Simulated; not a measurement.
Set up this calculation, as the native input.

| Property | Result |
| --- | --- |
| Task | single point |
| Functional | PBE |
| Potentials or basis | built-in PAW |
| Cutoff | 420 eV (not typed: the program's choice for these potentials) |
| k mesh | 10 × 10 × 6 |
| Occupations | gaussian, width 0.023 eV |
| Spin | no spin polarisation |

The system is WC.

```
W C
1.0
     1.64035   -2.11804    0.00000
     1.64035    2.11804    0.00000
     0.00000    0.00000    4.30942
W C
1 1
Direct
  0.50000 0.50000 0.50000
  0.00000 0.00000 0.00000
```

The cell was built by a generator and needn't be a form met in nature.

The input as run:

input.yaml

```yaml
crystal:
  lattice:
    - [1.64034611, -2.1180379, 0.0]
    - [1.64034611, 2.1180379, 0.0]
    - [0.0, 0.0, 4.3094211]
  atoms:
    - { symbol: W, position: [0.5, 0.5, 0.5] }
    - { symbol: C, position: [0.0, 0.0, 0.0] }
hamiltonian:
  xc: pbe
  pseudopotentials: { kind: paw }
kpoints:
  mp_grid: { grid: [10, 10, 6] }
scf:
  occupations: { method: gaussian, width: 0.023 }
output:
  forces: true
  stress: true
  eigenvalues: true
```

Potentials or basis: built-in PAW.

Command:

```sh
$ dft run input.yaml --threads 2 --pin off --max-ram 5632MiB --backend cpu --events-out ev --progress --plain --runs-dir out
```

It gave:

```yaml
Pressure: -32.1 GPa
Band_gap_on_the_k_mesh: none (metal or under the smearing width)
```

Caveat: the pressure on the cell as given is tens of GPa.

Run time: 1.1 s on 2 threads of Arm Neoverse V2, with other jobs on the host, peak memory 0.32 GiB.
